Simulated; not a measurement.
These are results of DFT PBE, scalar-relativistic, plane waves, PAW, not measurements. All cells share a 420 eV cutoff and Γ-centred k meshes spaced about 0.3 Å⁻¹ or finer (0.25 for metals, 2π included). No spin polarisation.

All energies are static (0 K, no zero-point motion).

Two forms of LaZr4O3 were relaxed alike.

A.

```
CELL_PARAMETERS angstrom
-1.69423 1.69423 11.45924
1.69423 -1.69423 11.45924
1.69423 1.69423 -11.45924
ATOMIC_POSITIONS crystal
La 0.00000 0.00000 0.00000
Zr 0.61270 0.61270 0.00000
Zr 0.38730 0.38730 0.00000
Zr 0.20671 0.20671 0.00000
Zr 0.79329 0.79329 0.00000
O 0.50000 0.50000 0.00000
O 0.10876 0.10876 0.00000
O 0.89124 0.89124 0.00000
```

B.

```
CELL_PARAMETERS angstrom
3.32667 0.00000 0.00000
-1.66334 2.88098 0.00000
0.00000 0.00000 13.63515
ATOMIC_POSITIONS crystal
La 0.00000 0.00000 0.00000
Zr 0.33333 0.66667 0.59570
Zr 0.66667 0.33333 0.40430
Zr 0.33333 0.66667 0.21542
Zr 0.66667 0.33333 0.78458
O 0.00000 0.00000 0.50000
O 0.33333 0.66667 0.87840
O 0.66667 0.33333 0.12160
```

Question: Which form is favoured at zero pressure, and by what margin per atom?

Answer: B is lower, by 121 meV/atom. A has space group I4/mmm (No. 139), 16.4 Å³/atom and no gap on its mesh; B has space group P-3m1 (No. 164), 16.3 Å³/atom and no gap. Counting O atoms around La and Zr (those within 1.25 times the shortest such distance or 1.15 times the sum of covalent radii; a slash parts the counts of unlike sites), A has La 6, Zr 1/5 and B has La 6, Zr 3. In A, La is surrounded by 6 O at 2.40–2.49 Å, 4 La at 3.39 Å and 8 Zr at 3.52 Å; Zr on its first site is surrounded by 4 O at 2.40 Å, 1 O at 2.58 Å, 8 Zr at 3.22–3.39 Å and 4 La at 3.52 Å; O on a site of symmetry 4/mmm is surrounded by 4 La at 2.40 Å and 2 Zr at 2.58 Å; 2 more sites not described. In B, around La lie 6 O at 2.54 Å, 6 La at 3.33 Å and 6 Zr at 3.51 Å; around Zr on its first site lie 3 O at 2.32 Å and 12 Zr at 3.21–3.33 Å; around O on a site of symmetry -3m lie 6 Zr at 2.32 Å; 2 more sites not described. Both come from trial cells of a structure search.

In I4/mmm, P-3m1 an odd number of electrons in the primitive cell allows no gap without spin; a larger cell or a magnetic state could open one. Trial moments fell under 0.15 μB along the way in I4/mmm and P-3m1; another start might hold them. With atoms moved at random, B came back. A had no clear such test and can be a saddle point.

Wall-clock times, where recorded: PBE single point (2 runs, 8 atoms), 15 to 54 s each on one thread; PBE cell relaxation (2 runs, 8 atoms), 88 s to 3.3 min each on one thread; PBE phonon run, 20 min on 3 threads. They ran on Intel Xeon 6975P-C (Granite Rapids). Launch command of the longest: `dft run input.yaml --threads 3 --pin off --max-ram 7680MiB --backend cpu --events-out ev --progress --plain --runs-dir out`. Each time covers all that its run computed. The hosts were shared with other jobs. The program was a development build.
